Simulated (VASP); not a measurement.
# Mg: training a machine-learned force field on the fly

Mg, Im-3m (no. 229), 36 atoms in the cell. PBE, on-the-fly training of a machine-learned force field; PAW potentials Mg (PBE set).

Ensemble: NpT.

## Input

INCAR.step1:
```
  GGA = PE
  PREC = Normal
  ENCUT = 260
  EDIFF = 1E-5
  NELM = 60
  ALGO = Fast
  LREAL = Auto
  LASPH = T
  ISMEAR = -1
  SIGMA = 0.072
  ISYM = 0
  LWAVE = F
  LCHARG = F
  IBRION = 0
  NSW = 3000
  POTIM = 2.0
  TEBEG = 249
  TEEND = 1079
  MDALGO = 3
  ISIF = 3
  LANGEVIN_GAMMA = 10
  LANGEVIN_GAMMA_L = 10
  PMASS = 100
  RANDOM_SEED = 378235 0 0
  ML_LMLFF = T
  ML_MODE = train
  KPAR = 4
  NCORE = 2
```

INCAR.step2, as INCAR.step1 but for:
```
- NSW = 3000
- TEBEG = 249
- TEEND = 1079
+ NSW = 1500
+ TEBEG = 1753
+ TEEND = 1753
```

INCAR.step3, as INCAR.step2 but for:
```
- NSW = 1500
- TEEND = 1753
+ NSW = 3000
+ TEEND = 876
```

INCAR.step4:
```
  GGA = PE
  PREC = Normal
  ENCUT = 260
  EDIFF = 1E-5
  NELM = 60
  ALGO = Fast
  LREAL = Auto
  LASPH = T
  ISMEAR = -1
  SIGMA = 0.072
  ISYM = 0
  LWAVE = F
  LCHARG = F
  ML_LMLFF = T
  ML_MODE = refit
  KPAR = 4
  NCORE = 2
```

KPOINTS:
```
k-points
0
Monkhorst-Pack
  2 2 2
```

ICONST:
```
LA 1 2 0
LA 1 3 0
LA 2 3 0
LR 1 0
LR 2 0
LR 3 0
S 1 0 0 0 0 0 0
S 0 1 0 0 0 0 0
S 0 0 1 0 0 0 0
S 0 0 0 1 -1 0 0
S 0 0 0 1.3333333 0 -1 0
```

POSCAR.step1:
```
Mg
1.0
   -5.3182934901      5.3182934901      5.3182934901
    5.3182934901     -5.3182934901      5.3182934901
    7.0910579868      7.0910579868     -7.0910579868
Mg
36
Direct
    0.0000000000      0.0000000000      0.0000000000
    0.0000000000      0.0000000000      0.2500000000
    0.0000000000      0.0000000000      0.5000000000
    0.0000000000      0.0000000000      0.7500000000
    0.0000000000      0.3333333333      0.0000000000
    0.0000000000      0.3333333333      0.2500000000
    0.0000000000      0.3333333333      0.5000000000
    0.0000000000      0.3333333333      0.7500000000
    0.0000000000      0.6666666667      0.0000000000
    0.0000000000      0.6666666667      0.2500000000
    0.0000000000      0.6666666667      0.5000000000
    0.0000000000      0.6666666667      0.7500000000
    0.3333333333      0.0000000000      0.0000000000
    0.3333333333      0.0000000000      0.2500000000
    0.3333333333      0.0000000000      0.5000000000
    0.3333333333      0.0000000000      0.7500000000
    0.3333333333      0.3333333333      0.0000000000
    0.3333333333      0.3333333333      0.2500000000
    0.3333333333      0.3333333333      0.5000000000
    0.3333333333      0.3333333333      0.7500000000
    0.3333333333      0.6666666667      0.0000000000
    0.3333333333      0.6666666667      0.2500000000
    0.3333333333      0.6666666667      0.5000000000
    0.3333333333      0.6666666667      0.7500000000
    0.6666666667      0.0000000000      0.0000000000
    0.6666666667      0.0000000000      0.2500000000
    0.6666666667      0.0000000000      0.5000000000
    0.6666666667      0.0000000000      0.7500000000
    0.6666666667      0.3333333333      0.0000000000
    0.6666666667      0.3333333333      0.2500000000
    0.6666666667      0.3333333333      0.5000000000
    0.6666666667      0.3333333333      0.7500000000
    0.6666666667      0.6666666667      0.0000000000
    0.6666666667      0.6666666667      0.2500000000
    0.6666666667      0.6666666667      0.5000000000
    0.6666666667      0.6666666667      0.7500000000
```

Commands (each step's output is kept before the next begins):
```
cat potpaw_PBE.64/Mg/POTCAR > POTCAR
cp INCAR.step1 INCAR
cp POSCAR.step1 POSCAR
mpirun -np 8 vasp_std > vasp.out
cp ML_ABN ../ML_AB1
cp ML_ABN ML_AB
cp INCAR.step2 INCAR
mpirun -np 8 vasp_std > vasp.out
cp ML_ABN ../ML_AB1
cp CONTCAR POSCAR
cp ML_ABN ML_AB
cp INCAR.step3 INCAR
mpirun -np 8 vasp_std > vasp.out
cp ML_ABN ../ML_AB1
cp ML_FFN ../ML_FFB
cp ML_ABN ML_AB
cp INCAR.step4 INCAR
mpirun -np 8 vasp_std > vasp.out
cp ML_FFN ../ML_FF
```

## Result

- Force error on the training data (eV/Å): 0.0307
- Energy error on the training data (eV/atom): 0.00258
- Steps with first-principles forces: 175
- Steps in all: 7500

Stages of the training:

| From (K) | To (K) | Steps | With first-principles forces | Force error (eV/Å) |
|---|---|---|---|---|
| 249 | 1079 | 3000 | 19 | 0.0130 |
| 1753 | 1753 | 1500 | 83 | 0.0271 |
| 1753 | 876 | 3000 | 73 | 0.0295 |

ICONST holds the cell's shape from the second stage on; the first runs without it.

The force field was trained in 7500 steps, 175 of them with a first-principles calculation.

VASP 6.6.1 took 3009 s on 8 cores (Intel Xeon Platinum 8259CL @ 2.50GHz (Skylake/Cascade Lake)), a shared host.
